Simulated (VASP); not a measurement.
Set up this calculation in VASP 6.6.1, as the native input.

- Task: single point
- Functional: PBEsol
- Potentials or basis: VASP PAW PBE potentials, release 64 (Si)
- Cutoff: 520 eV
- k mesh: 11 × 11 × 6
- Occupations: fermi-dirac, width 0.05 eV
- Spin: no spin polarisation
- Dipole correction: no
- Further INCAR settings: ALGO = Normal; EDIFF = 1e-07; NBANDS = 11

The structure of Si lies in POSCAR:

```
Si
1.0
    2.6111855320      0.0000000000      0.0000000000
   -1.3055927660      2.2613530047      0.0000000000
    0.0000000000      0.0000000000      4.3306984233
Si
2
Direct
    0.3333333333      0.6666666667      0.2500000000
    0.6666666667      0.3333333333      0.7500000000
```

The input as run:

INCAR

```
SYSTEM = Si
PREC     = Accurate       ! precision mode
ENCUT    = 520            ! plane-wave cutoff, eV
EDIFF    = 1E-7           ! SCF threshold, eV
ISMEAR   = -1             ! smearing method
SIGMA    = 0.05           ! smearing width, eV
LREAL    = .FALSE.        ! projectors in reciprocal space
LASPH    = .TRUE.         ! aspherical terms in the spheres
NELM     = 60             ! most SCF steps
ALGO     = Normal         ! electronic algorithm
ISIF     = 2              ! what is computed and relaxed
LWAVE    = .FALSE.        ! write WAVECAR
LCHARG   = .FALSE.        ! write CHGCAR
GGA      = PS             ! functional
NBANDS   = 11             ! bands
```

KPOINTS

```
regular mesh
0
G
  11 11 6
  0 0 0
```

Potentials or basis: VASP PAW PBE potentials, release 64 (Si).

Command:

```sh
$ cat potpaw_PBE.64/Si/POTCAR > POTCAR
$ mpirun -np 1 vasp_std > vasp.out
```

It gave:

| Property | Result |
| --- | --- |
| Pressure | 10.2 GPa |
| Band gap on the k mesh | zero (band 4 reaches 21.22 eV, above the bottom of band 5 at 8.33 eV) |

Caveat: the PAW data sets were made with another functional, which shifts forces and pressure a little.

It took 21 s on 1 thread of Intel Xeon 8259CL, on a shared host, peak memory 0.13 GiB.
